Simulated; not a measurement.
# CHF3 + FH: molecular dynamics

Purpose: to follow the two partners and see whether they stay together, part or react. The start is relaxed first. Runs: 300 steps of 0.5 fs under a Langevin thermostat at 700 K. SMILES of the start: F.FC(F)F.

All numbers below are computed with an electronic-structure code (RKS B3LYP/def2-SVP).

### Step 1. Starting point

Bond lengths: F1–H2 0.933 Å, F3–C4 1.323 Å, C4–F5 1.323 Å, C4–F6 1.339 Å, C4–H7 1.103 Å. Angles: F3–C4–F5 108.9°, F3–C4–F6 107.7°, F3–C4–H7 111.1°, F5–C4–F6 107.9°, F5–C4–H7 111.0°, F6–C4–H7 110.1°.

Structure file:

```xyz
7

F     0.0405   -0.1081   -3.1444
H    -0.1305    0.1089   -2.2533
F    -1.0629   -0.5851    1.5224
C     0.0289    0.0449    1.1209
F     1.0560   -0.7860    1.1954
F    -0.1407    0.3751   -0.1651
H     0.2088    0.9504    1.7241
```

### Step 2. Relaxing the start

input.yaml

```yaml
crystal:
  periodic: [false, false, false]
  atoms:
    - { symbol: F, position_ang: [0.0405, -0.1081, -3.1444] }
    - { symbol: H, position_ang: [-0.1305, 0.1089, -2.2533] }
    - { symbol: F, position_ang: [-1.0629, -0.5851, 1.5224] }
    - { symbol: C, position_ang: [0.0289, 0.0449, 1.1209] }
    - { symbol: F, position_ang: [1.056, -0.786, 1.1954] }
    - { symbol: F, position_ang: [-0.1407, 0.3751, -0.1651] }
    - { symbol: H, position_ang: [0.2088, 0.9504, 1.7241] }
basis:
  gaussian: { orbitals: def2-SVP }
hamiltonian:
  xc: b3lyp
relax:
  f_tol: 0.02
  max_steps: 40
output:
  orbitals: {}
```

On the command line:

```sh
dft run input.yaml --threads 1 --pin off --max-ram 2048MiB --backend cpu --events-out ev --progress --plain --runs-dir out
```

Further steps of the session: The run.

Before running it: what results should come out? Wanted: relaxation of the start; temperature, first and last step; temperature, second half; potential energy, second half; bonds formed or broken.

**Answer**, as computed:

| quantity | value |
| --- | --- |
| relaxation of the start | 13 moves, 0.068 eV lower |
| length | 300 steps of 0.5 fs |
| temperature, first and last step | 600 and 1152 K |
| temperature, second half | mean 677 K, from 215 to 1330 K |
| potential energy, second half | +48 meV/atom from the start |
| bonds formed or broken | 0 |

What this shows: Against a set 700 K the second half averages 677 K with a spread of 194 K. A friction of 1 per fs wipes out velocities within 1 fs: the temperature is held, but the motion is overdamped and says nothing of rates. The bonding pattern survives the run. The partners' closest contact goes from 1.90 to 2.13 Å: they stay in touch over this short run. A run of 150 fs with 7 atoms shows the motion but fixes no equilibrium value. The nuclei move classically, without zero-point motion, which matters most for hydrogen.

Wall times with 7 atoms in the input: B3LYP/def2-SVP relaxation, 32 s; B3LYP/def2-SVP dynamics, 8.5 min. They ran on one thread of Intel Xeon 6975P-C (Granite Rapids). The times give a sense of scale, and aren't a controlled comparison. The hosts were shared, and the program was a development build.
